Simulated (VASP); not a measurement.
# C: G0W0 on PBE, by volume over the given one and cell

C, Fd-3m (no. 227), 2 atoms in the cell. PBE, GW; PAW potentials C_GW (PBE set).

| Volume over the given one | Cell | Quasiparticle gap on the mesh (eV) | Gap of the starting point on the mesh (eV) | Quasiparticle gap at the zone centre (eV) | Starting gap at the zone centre (eV) | Correction of the gap between the band edges on the mesh (eV) | Time (s) |
|---|---|---|---|---|---|---|---|
| 0.94 | scale = 0.94 | 6.01 | 4.59 | 7.50 | 5.76 | 1.42 | 8.4 |
| 0.97 | scale = 0.97 | 5.93 | 4.51 | 7.40 | 5.67 | 1.42 | 7.8 |
| 1 | as given | 5.84 | 4.43 | 7.30 | 5.58 | 1.41 | 10 |
| 1.03 | scale = 1.03 | 5.76 | 4.36 | 7.20 | 5.50 | 1.40 | 10 |

Limits: the gaps are those between levels on the mesh, so a band edge that lies off it isn't seen.

## Input of the first row

INCAR.step1:
```
SYSTEM = C
PREC = Accurate ; ENCUT = 500
ISMEAR = 0 ; SIGMA = 0.05
LASPH = .True. ; LREAL = .False.
GGA = PE ; ALGO = Normal
EDIFF = 1E-8 ; NELM = 150
LWAVE = .True. ; LCHARG = .False.
KPAR = 4
```

INCAR.step2, as INCAR.step1 but for:
```
- ALGO = Normal
- NELM = 150
+ ALGO = Exact
+ NELM = 1
+ ISTART = 1
+ NBANDS = 72
+ LOPTICS = .True.
```

INCAR.step3:
```
SYSTEM = C
PREC = Accurate ; ENCUT = 500
ISMEAR = 0 ; SIGMA = 0.05
LASPH = .True. ; LREAL = .False.
GGA = PE ; ALGO = EVGW0
NBANDS = 72 ; NBANDSGW = 8
ENCUTGW = 200 ; NOMEGA = 48
PRECFOCK = Fast ; ISTART = 1
LWAVE = .False. ; LCHARG = .False.
NELMGW = 1 ; KPAR = 4
```

KPOINTS:
```
k-points
0
Gamma
  4 4 4
```

POSCAR:
```
C
1.0
    0.0000000000      1.7469644787      1.7469644787
    1.7469644787      0.0000000000      1.7469644787
    1.7469644787      1.7469644787      0.0000000000
C
2
Direct
    0.7500000000      0.7500000000      0.7500000000
    0.5000000000      0.5000000000      0.5000000000
```

Commands (each step's output is kept before the next begins):
```
cat potpaw_PBE.64/C_GW/POTCAR > POTCAR
cp INCAR.step1 INCAR
mpirun -np 4 vasp_std > vasp.out
cp INCAR.step2 INCAR
mpirun -np 4 vasp_std > vasp.out
cp INCAR.step3 INCAR
mpirun -np 4 vasp_std > vasp.out
```

VASP 6.6.1 took 8.4 s on 4 cores (Intel Xeon Platinum 8375C @ 2.90GHz (Ice Lake)), a shared host.
